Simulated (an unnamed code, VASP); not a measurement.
GaAs in VASP and in the unnamed code

File POSCAR:

```
GaAs
1.0
   -0.1060829593      2.8414587743      2.8414587743
    2.8414587743     -0.1060829593      2.8414587743
    2.8414587743      2.8414587743     -0.1060829593
Ga As
1 1
Direct
   -0.0022003448     -0.0022003448     -0.0022003448
    0.2522003448      0.2522003448      0.2522003448
```

INCAR.step1

```
ALGO = Normal ; EDIFF = 1E-4
ENCUT = 520 ; GGA = PE
ISMEAR = -1 ; LASPH = True
LCHARG = False ; LREAL = False
LWAVE = True ; NBANDS = 16
NELM = 80 ; PREC = Accurate
SIGMA = 0.02
```

INCAR.step2

```
ALGO = Normal ; EDIFF = 1E-6
ENCUT = 520 ; ISIF = 2
ISMEAR = -1 ; ISTART = 1
LASPH = True ; LCHARG = True
LELF = True ; LMIXTAU = True
LREAL = False ; LVHAR = True
LWAVE = False ; METAGGA = R2SCAN
NBANDS = 16 ; NELM = 80
PREC = Accurate ; SIGMA = 0.02
```

The input KPOINTS:

```
k-points
0
Gamma
  8 8 8
```

Input for the unnamed code:

```yaml
crystal:
  lattice:
    - [-0.1060829593, 2.8414587743, 2.8414587743]
    - [2.8414587743, -0.1060829593, 2.8414587743]
    - [2.8414587743, 2.8414587743, -0.1060829593]
  atoms:
    - { symbol: Ga, position: [-0.0022003448, -0.0022003448, -0.0022003448] }
    - { symbol: As, position: [0.2522003448, 0.2522003448, 0.2522003448] }
kpoints:
  mp_grid: { grid: [8, 8, 8] }
  band_path:
    path:
      - [0.0, 0.0, 0.0]
      - [-0.5, -0.5, 0.0]
      - [-0.375, -0.375, 0.25]
      - [-0.375, 0.0, 0.375]
      - [0.0, 0.0, 0.5]
      - [-0.5, -0.25, 0.25]
      - [-0.023437, 0.0, 0.022135]
    npoints: 1
hamiltonian:
  xc: r2scan
scf:
  occupations: { method: fermi_dirac, width: 0.02 }
  n_extra_bands: 4
output:
  forces: true
  stress: true
  eigenvalues: true
  write_density: true
  write_potential: true
  elf: true
  volumetric_format: npy
```

Change from the starting cell: epitaxial_111 strain +4.0%.

Alike in both runs: task single point; functional r2SCAN; k mesh 8 × 8 × 8; occupations fermi-dirac, width 0.02 eV; no spin polarisation.

```csv
,VASP,unnamed code
version,VASP 6.6.1,unnamed code
potentials or method,"VASP PAW PBE potentials, release 64 (Ga_d, As)","plane waves, PAW"
plane-wave cutoff (eV),520,500
valence electrons in the cell,18,28
```

The unnamed code gave:

| Property | Result |
| --- | --- |
| pressure (GPa) | -3.8 |
| largest component of the traceless stress (GPa) | 1.92 |
| rms of the force components (eV/Å) | 0.001 |

**Question.** What did VASP give for the same quantities?

**Answer.** Pressure (GPa): -3.8; largest component of the traceless stress (GPa): 1.92; rms of the force components (eV/Å): 0.005.

Atom by atom the forces differ by 0.004 eV/Å (rms over components). The two sets of potentials don't hold the same shells in valence.

Caveats: the PAW data sets were made with another functional, which shifts forces and pressure a little (VASP). A k mesh can miss the band edges.

Run times:

- unnamed code: 13 s of wall time on 4 threads of an Intel Xeon at 2.5 GHz (Skylake/Cascade Lake), started by `dft run input.yaml --threads 4 --pin off --max-ram 3686MiB --backend cpu --events-out ev --progress --plain --runs-dir out`.

Each run was timed once on a host shared with other jobs, which can slow it. A run may also have computed things that aren't shown. The unnamed code was a development build. These times show the scale of the cost.
